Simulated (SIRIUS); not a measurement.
# TaGe2 (P6/mmm) in SIRIUS: reference runs

Aim: a first look at TaGe2 with PBE, on the cell as given.

Program: SIRIUS 7.10.0. These are calculated values, not measurements. Logs are shortened: lines on timing, memory, paths and dates and some standing lists are left out, and cuts for length are marked. The log counts tension as positive stress, the text compression.

### Step 1. The crystal as given

Symmetry: P6/mmm, No. 191, hexagonal system. Conventional cell: a = 4.329 Å, b = 4.329 Å, c = 3.041 Å, α = 90.00°, β = 90.00°, γ = 120.00°. Ta (site symmetry 6/mmm) has 12 Ge at 2.93 Å and 2 Ta at 3.04 Å as nearest neighbours. Ge (site symmetry -6m2) has 3 Ge at 2.50 Å as nearest neighbours.

The cell was built by a generator and needn't be a form met in nature.

### Step 2. Single point, PBE

The input, sirius.json:

```json
{
  "control": {
    "processing_unit": "cpu",
    "verbosity": 2,
    "num_bands_to_print": 30,
    "print_forces": true,
    "print_stress": true
  },
  "parameters": {
    "electronic_structure_method": "pseudopotential",
    "xc_functionals": ["XC_GGA_X_PBE", "XC_GGA_C_PBE"],
    "gk_cutoff": 8.9,
    "pw_cutoff": 17.8,
    "ngridk": [7, 7, 9],
    "shiftk": [0, 0, 0],
    "smearing": "fermi_dirac",
    "smearing_width": 0.0018374661,
    "num_bands": 30,
    "num_mag_dims": 0,
    "num_dft_iter": 100,
    "energy_tol": 1e-08,
    "density_tol": 1e-06
  },
  "iterative_solver": {
    "type": "davidson",
    "min_tolerance": 1e-09,
    "tolerance_scale": [0.1, 0.25]
  },
  "mixer": {
    "type": "anderson",
    "beta": 0.7,
    "max_history": 8
  },
  "settings": {
    "tol_ne": 1e-10,
    "pseudo_grid_cutoff": 6.5
  },
  "unit_cell": {
    "lattice_vectors": [
      [8.180855393626, 0.0, 0.0],
      [-4.090427696813, 7.084828603262, 0.0],
      [0.0, 0.0, 5.745770579976]
    ],
    "atom_coordinate_units": "lattice",
    "atom_types": ["Ta", "Ge"],
    "atom_files": {
      "Ge": "Ge.json",
      "Ta": "Ta.json"
    },
    "atoms": {
      "Ta": [
        [0.0, 0.0, 0.0]
      ],
      "Ge": [
        [0.33333333, 0.66666667, 0.5],
        [0.66666667, 0.33333333, 0.5]
      ]
    }
  }
}
```

Potentials or basis: PseudoDojo 0.4.1 PBE standard (scalar relativistic).

The run is started by

```sh
$ upf_to_json Ge.upf
$ upf_to_json Ta.upf
$ OMP_NUM_THREADS=1 sirius.scf --input=sirius.json --output=out.json --task=0
```

Standard output:

```text
[info] SIRIUS version : 7.10.0
[info] number of MPI ranks           : 1
[info] MPI grid                      : 1 1
[info] maximum number of OMP threads : 1
[fft] FFT context for density and potential
[fft] =====================================
[fft]   comm size                             : 1
[fft]   plane wave cutoff                     : 17.8
[fft]   grid size                             : 50 50 36   total : 90000
[fft]   grid limits                           : -24 25   -24 25   -17 18
[fft]   number of G-vectors within the cutoff : 15854
[fft]   local number of G-vectors             : 15854
[fft]   number of G-shells                    : 1600
[fft] FFT context for coarse grid
[fft] =====================================
[fft]   comm size                             : 1
[fft]   plane wave cutoff                     : 17.8
[fft]   grid size                             : 50 50 36   total : 90000
[fft]   grid limits                           : -24 25   -24 25   -17 18
[fft]   number of G-vectors within the cutoff : 15854
[fft]   local number of G-vectors             : 15854
[fft]   number of G-shells                    : 1600
[unit cell] lattice vectors
[unit cell]   a1 :       8.1808553936      0.0000000000      0.0000000000
[unit cell]   a2 :      -4.0904276968      7.0848286033      0.0000000000
[unit cell]   a3 :       0.0000000000      0.0000000000      5.7457705800
[unit cell] reciprocal lattice vectors
[unit cell]   b1 :       0.7680352487      0.4434253571     -0.0000000000
[unit cell]   b2 :       0.0000000000      0.8868507143      0.0000000000
[unit cell]   b3 :       0.0000000000     -0.0000000000      1.0935322286
[unit cell] unit cell volume :       333.02462317 [a.u.^3]
[unit cell] 1/sqrt(omega)    :         0.05479764
[unit cell] MT volume        :         0.00000000 ( 0.00%)
[unit cell] IT volume        :       333.02462317 (100.00%)
[unit cell] number of atom types : 2
[unit cell] type id : 0 symbol : Ta mt_radius :  14.490000 num_atoms : 1
[unit cell] type id : 1 symbol : Ge mt_radius :  15.590000 num_atoms : 2
[unit cell] total number of atoms : 3
[unit cell] number of symmetry classes : 2
[unit cell] number of PAW atoms : 0
[unit cell] atom id  type id  class id             position                      vector_field
[unit cell] ------------------------------------------------------------------------------------------
[unit cell]      0        0        0      0.00000   0.00000   0.00000      0.00000   0.00000   0.00000
[... 330 lines left out ...]
[find] Total energy                   :    -243.69171514 (Ha),    -487.38343029 (Ry)
[find] Free energy (E-TS)             :    -243.69233336 (Ha),    -487.38466672 (Ry)
[find] band gap (eV)                  :       0.00000000
[find] Efermi                         :       0.62990466
[find] iteration : 10, RMS : 2.619461588829e-08, energy difference : -4.411049303599e-11
[find] Hartree energy of density residual : 1.596394709485e-13
[find] bands are converged : true
[find] iterative solver converged : true
[find] converged after 11 SCF iterations!
[find] Charges and magnetic moments
[find] --------------------------------------------------------------------------------
[find] total charge          : 41.000000
[find] Energy
[find] --------------------------------------------------------------------------------
[find] valence_eval_sum               :      -7.68909892
[find] <rho|V^{XC}>                   :     -39.44777927
[find] <rho|E^{XC}>                   :     -58.55130410
[find] <mag|B^{XC}>                   :       0.00000000
[find] <rho|V^{H}>                    :      99.04232389
[find] one-electron contribution      :     -67.28364354 (Ha),    -134.56728709 (Ry)
[find] hartree contribution           :      49.52116195
[find] xc contribution                :     -58.55130410
[find] ewald contribution             :    -167.37792981
[find] PAW contribution               :       0.00000000
[find] smearing (-TS)                 :      -0.00061822
[find] SCF correction                 :       0.00000036
[find] Total energy                   :    -243.69171514 (Ha),    -487.38343029 (Ry)
[find] Free energy (E-TS)             :    -243.69233336 (Ha),    -487.38466672 (Ry)
[find] band gap (eV)                  :       0.00000000
[find] Efermi                         :       0.62990466
[ground_state] === stress tensor components [kbar] ===
[ground_state] === stress_kin ===
[ground_state] -89287.407728    0.000000   -0.000000
[ground_state]     0.000000-89287.407534   -0.000000
[ground_state]    -0.000000   -0.000000-89240.004195
[ground_state] === stress_har ===
[ground_state] -16853.137110    0.000000   -0.000000
[ground_state]     0.000000-16853.137074    0.000000
[ground_state]    -0.000000    0.000000-10043.124317
[ground_state] === stress_ewald ===
[ground_state] 45513.374694   -0.000000    0.000000
[ground_state]    -0.00000045513.374595    0.000000
[ground_state]     0.000000    0.00000056843.039372
[ground_state] === stress_vloc ===
[ground_state] -7297.419050    0.000000   -0.000000
[ground_state]     0.000000-7297.419034    0.000000
[ground_state]    -0.000000    0.000000-25249.455338
[ground_state] === stress_xc ===
[ground_state] -16281.851239    0.000000    0.000000
[ground_state]     0.000000-16281.851203    0.000000
[ground_state]     0.000000    0.000000-16275.084983
[ground_state] === stress_core ===
[ground_state] 28328.900107   -0.000000    0.000000
[ground_state]    -0.00000028328.900046    0.000000
[ground_state]     0.000000    0.00000028327.353203
[ground_state] === stress_nonloc ===
[ground_state] 55715.433317   -0.000000    0.000000
[ground_state]    -0.00000055715.433196    0.000000
[ground_state]     0.000000    0.00000055737.295102
[ground_state] === stress_us_nl ===
[ground_state] 55715.433317   -0.000000    0.000000
[ground_state]    -0.00000055715.433196    0.000000
[ground_state]     0.000000    0.00000055737.295102
[ground_state] === stress_total ===
[ground_state]  -162.107008   -0.000000   -0.000000
[ground_state]    -0.000000 -162.107008   -0.000000
[ground_state]    -0.000000   -0.000000  100.018845
[ground_state] ==== total Forces in Ha/bohr =====
[ground_state] atom:    0, force:       0.0000000      0.0000000      0.0000000
[ground_state] atom:    1, force:       0.0000000     -0.0000000      0.0000000
[ground_state] atom:    2, force:      -0.0000000     -0.0000000     -0.0000000
[ground_state] ==== ultrasoft contribution from Qij =====
[ground_state] atom:    0, force:       0.0000000      0.0000000      0.0000000
[ground_state] atom:    1, force:       0.0000000      0.0000000      0.0000000
[ground_state] atom:    2, force:       0.0000000      0.0000000      0.0000000
[ground_state] ==== non-local contribution from Beta-projector =====
[ground_state] atom:    0, force:       0.0000000      0.0000000      0.0000000
[ground_state] atom:    1, force:       0.0000000     -0.0000000      0.0000000
[ground_state] atom:    2, force:      -0.0000000     -0.0000000     -0.0000000
[ground_state] ==== contribution from local potential =====
[ground_state] atom:    0, force:       0.0000000      0.0000000      0.0000000
[ground_state] atom:    1, force:      -0.0000000      0.0000000      0.0000000
[ground_state] atom:    2, force:       0.0000000     -0.0000000      0.0000000
[ground_state] ==== contribution from core density =====
[ground_state] atom:    0, force:       0.0000000      0.0000000      0.0000000
[ground_state] atom:    1, force:       0.0000000      0.0000000      0.0000000
[ground_state] atom:    2, force:      -0.0000000     -0.0000000      0.0000000
[ground_state] ==== Ewald forces from ions =====
[ground_state] atom:    0, force:       0.0000000      0.0000000      0.0000000
[ground_state] atom:    1, force:       0.0000000      0.0000000      0.0000000
[ground_state] atom:    2, force:       0.0000000     -0.0000000      0.0000000
[~DFT_ground_state] local op. applied: 29522
[~DFT_ground_state] evp. work count: 3799.01
[~DFT_ground_state] number of iterative solver steps: 1509
```

Wall time 2 min (1 thread of Arm Neoverse V1, shared host); peak memory 0.59 GiB.

What came out:

```yaml
Free_energy: -6631.2062 eV
Pressure: 7.5 GPa
Band_gap_on_the_k_mesh: none (metal or under the smearing width)
```

The run has no spin-orbit coupling, so splittings on Ta are missing.
